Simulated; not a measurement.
B started on a P site in zincblende BP, 64 atoms, charge +2

The calculation used an electronic-structure code, DFT, PBEsol, PAW, plane waves.

Command:

```sh
dft run in.yaml --threads 7 --pin off --max-ram 13300MiB --runs-dir r --events-out ev --progress --plain
```

The input less its lattice and atoms:

```yaml
crystal:
  symmetry: { detect: false }
kpoints:
  mp_grid: { grid: [1, 1, 1], shift: [0.25, 0.25, 0.25] }
hamiltonian:
  xc: pbesol
total_charge: 2
scf:
  occupations: { method: fermi_dirac, width: 0.01 }
relax:
  f_tol: 0.03
  max_steps: 80
  escape_saddle: false
  adjacent_minimum: "off"
output:
  forces: true
  eigenvalues: true
  populations: true
  charged_corrections: { epsilon: 11 }
```

Start:

```xyz
64
Lattice="9.0404 0.0000 0.0000 0.0000 9.0404 0.0000 0.0000 0.0000 9.0404" Properties=species:S:1:pos:R:3 pbc="T T T"
B     9.0173    0.0392    9.0376
B     9.0071    9.0141    4.5317
B     9.0259    4.5190    9.0301
B     0.0164    4.4850    4.5453
B     4.5317    9.0378    0.0157
B     4.5115    0.0024    4.5352
B     4.5525    4.5030    0.0021
B     4.5376    4.5179    4.5471
B     5.6536    5.6647    5.6109
B     2.2693    2.2509    9.0271
B     2.2688    2.2397    4.4957
B     2.2631    6.7660    0.0131
B     2.2364    6.7829    4.5055
B     6.8077    2.2689    0.0005
B     6.7670    2.2854    4.5273
B     6.8026    6.7867    9.0337
B     6.8058    6.8002    4.4868
B     2.2562    9.0142    2.2369
B     2.2702    9.0030    6.8078
B     2.2642    4.5141    2.2542
B     2.2496    4.5155    6.7915
B     6.7475    0.0008    2.2531
B     6.7532    0.0042    6.7613
B     6.7777    4.5124    2.2466
B     6.7802    4.5370    6.7718
B     0.0121    2.3006    2.3029
B     0.0147    2.2472    6.7613
B     9.0133    6.7510    2.2832
B     9.0326    6.7760    6.7547
B     4.5341    2.2703    2.2723
B     4.5345    2.2517    6.7931
B     4.5308    6.7770    2.2647
B     4.5220    6.7332    6.8045
P     1.1133    1.1347    1.1304
P     1.1152    1.1638    5.6275
P     1.1310    5.6356    1.1572
P     1.1056    5.6049    5.6479
P     5.6673    1.1191    1.1453
P     5.6324    1.1203    5.6655
P     5.6411    5.6694    1.1494
P     3.3850    3.3826    1.1483
P     3.3903    3.4113    5.6695
P     3.4064    7.9047    1.1340
P     3.3797    7.9056    5.6618
P     7.9336    3.3715    1.1468
P     7.9144    3.3772    5.6672
P     7.9192    7.8951    1.1290
P     7.8793    7.8922    5.6226
P     3.4245    1.1068    3.3744
P     3.3852    1.1681    7.8851
P     3.4044    5.6631    3.3754
P     3.4047    5.6555    7.9052
P     7.9155    1.1440    3.3865
P     7.8969    1.1583    7.9219
P     7.9012    5.6828    3.3871
P     7.9129    5.6680    7.9261
P     1.1533    3.3871    3.3897
P     1.1355    3.4134    7.8857
P     1.1197    7.9238    3.4283
P     1.1240    7.9027    7.9345
P     5.6492    3.3966    3.3871
P     5.6377    3.3763    7.8997
P     5.6139    7.9181    3.3838
P     5.6546    7.9253    7.9112
```

Steps:

| step | energy less the first (eV) | largest force component (eV/Å) |
| --- | --- | --- |
| start | 0.000 | 1.867 |
| 1 | -0.987 | 0.969 |
| 2 | -1.212 | 0.167 |
| 3 | -1.220 | 0.012 |

A structure on the way, about -0.99 eV from the start:

```xyz
64
Lattice="9.0404 0.0000 0.0000 0.0000 9.0404 0.0000 0.0000 0.0000 9.0404" Properties=species:S:1:pos:R:3 pbc="T T T"
B     9.0392    0.0076    0.0028
B     9.0243    9.0178    4.5293
B     9.0267    4.5321    9.0263
B     0.0207    4.5204    4.5411
B     4.5401    9.0237    0.0118
B     4.5266    0.0052    4.5241
B     4.5263    4.5213    0.0006
B     4.5807    4.5775    4.5833
B     5.5914    5.5975    5.5865
B     2.2739    2.2604    9.0340
B     2.2509    2.2648    4.5286
B     2.2728    6.7736    9.0337
B     2.2616    6.7799    4.5092
B     6.7950    2.2649    9.0237
B     6.7692    2.2777    4.5233
B     6.7891    6.7812    9.0394
B     6.7695    6.7429    4.5814
B     2.2685    9.0300    2.2638
B     2.2973    9.0209    6.7855
B     2.2624    4.5233    2.2632
B     2.2629    4.5130    6.7726
B     6.7550    9.0378    2.2650
B     6.7618    0.0002    6.7708
B     6.7639    4.5179    2.2684
B     6.7397    4.5857    6.7401
B     9.0357    2.2830    2.2701
B     9.0346    2.2743    6.7648
B     9.0122    6.7548    2.2817
B     9.0358    6.7744    6.7767
B     4.5323    2.2729    2.2844
B     4.5258    2.2619    6.7880
B     4.5289    6.7688    2.2713
B     4.5796    6.7225    6.7569
P     1.1314    1.1230    1.1262
P     1.1113    1.1462    5.6412
P     1.1347    5.6376    1.1395
P     1.1250    5.6414    5.6540
P     5.6475    1.1253    1.1421
P     5.6439    1.1265    5.6612
P     5.6454    5.6549    1.1368
P     3.3891    3.3880    1.1482
P     3.4171    3.4215    5.6413
P     3.3967    7.9015    1.1338
P     3.4139    7.8850    5.6409
P     7.9035    3.3940    1.1277
P     7.8822    3.4184    5.6404
P     7.9038    7.8957    1.1351
P     7.8878    7.8878    5.6451
P     3.3987    1.1374    3.4044
P     3.4012    1.1417    7.9085
P     3.4126    5.6425    3.4004
P     3.4176    5.6520    7.8667
P     7.9086    1.1289    3.3926
P     7.9112    1.1324    7.9132
P     7.8781    5.6591    3.4145
P     7.8827    5.6551    7.9042
P     1.1309    3.3869    3.3859
P     1.1336    3.4097    7.8947
P     1.1235    7.9026    3.4101
P     1.1463    7.9106    7.9012
P     5.6359    3.4110    3.4173
P     5.6314    3.4119    7.8872
P     5.6411    7.8750    3.4181
P     5.6537    7.8965    7.8953
```

End:

```xyz
64
Lattice="9.0404 0.0000 0.0000 0.0000 9.0404 0.0000 0.0000 0.0000 9.0404" Properties=species:S:1:pos:R:3 pbc="T T T"
B     0.0037    0.0035    0.0058
B     9.0335    9.0336    4.5304
B     9.0336    4.5281    9.0359
B     0.0037    4.5229    4.5251
B     4.5288    9.0336    9.0355
B     4.5238    0.0030    4.5254
B     4.5235    4.5232    0.0052
B     4.6009    4.6014    4.6029
B     5.5888    5.5895    5.5923
B     2.2660    2.2658    0.0018
B     2.2681    2.2677    4.5263
B     2.2707    6.7870    9.0377
B     2.2703    6.7722    4.5246
B     6.7873    2.2709    9.0372
B     6.7721    2.2701    4.5250
B     6.7803    6.7802    0.0034
B     6.7289    6.7268    4.6122
B     2.2660    9.0401    2.2679
B     2.2712    9.0355    6.7887
B     2.2682    4.5237    2.2698
B     2.2699    4.5227    6.7741
B     6.7872    9.0354    2.2730
B     6.7799    0.0011    6.7820
B     6.7720    4.5224    2.2721
B     6.7280    4.6114    6.7289
B     9.0401    2.2655    2.2679
B     9.0352    2.2706    6.7893
B     9.0353    6.7866    2.2731
B     0.0014    6.7803    6.7824
B     4.5244    2.2678    2.2701
B     4.5230    2.2704    6.7739
B     4.5232    6.7720    2.2720
B     4.6101    6.7271    6.7296
P     1.1269    1.1267    1.1289
P     1.1313    1.1313    5.6378
P     1.1317    5.6353    1.1335
P     1.1265    5.6516    5.6538
P     5.6359    1.1312    1.1335
P     5.6521    1.1264    5.6537
P     5.6521    5.6516    1.1284
P     3.3891    3.3882    1.1352
P     3.4077    3.4070    5.6394
P     3.3943    7.9033    1.1278
P     3.4165    7.8761    5.6369
P     7.9038    3.3934    1.1280
P     7.8766    3.4158    5.6373
P     7.9044    7.9040    1.1343
P     7.8872    7.8866    5.6558
P     3.3889    1.1328    3.3906
P     3.3946    1.1258    7.9055
P     3.4078    5.6371    3.4087
P     3.4162    5.6352    7.8779
P     7.9039    1.1257    3.3959
P     7.9041    1.1315    7.9061
P     7.8767    5.6347    3.4179
P     7.8873    5.6532    7.8891
P     1.1335    3.3878    3.3903
P     1.1258    3.3934    7.9058
P     1.1260    7.9033    3.3956
P     1.1322    7.9042    7.9060
P     5.6377    3.4070    3.4092
P     5.6353    3.4161    7.8779
P     5.6352    7.8753    3.4185
P     5.6537    7.8865    7.8885
```

The run converged.

Time: 19 s of wall time on 7 threads of a Neoverse-V2 processor, on a host shared with other runs; peak host memory 1.3 GiB.

How much energy did the relaxation gain, and which atom moved most?

1.22 eV in 3 steps, from a start with small random displacements; atom 17 (B) moved 0.16 Å, the median atom 0.04 Å (drift of the whole cell removed).

The one k point has no symmetry partners, which can distort the end along one axis.
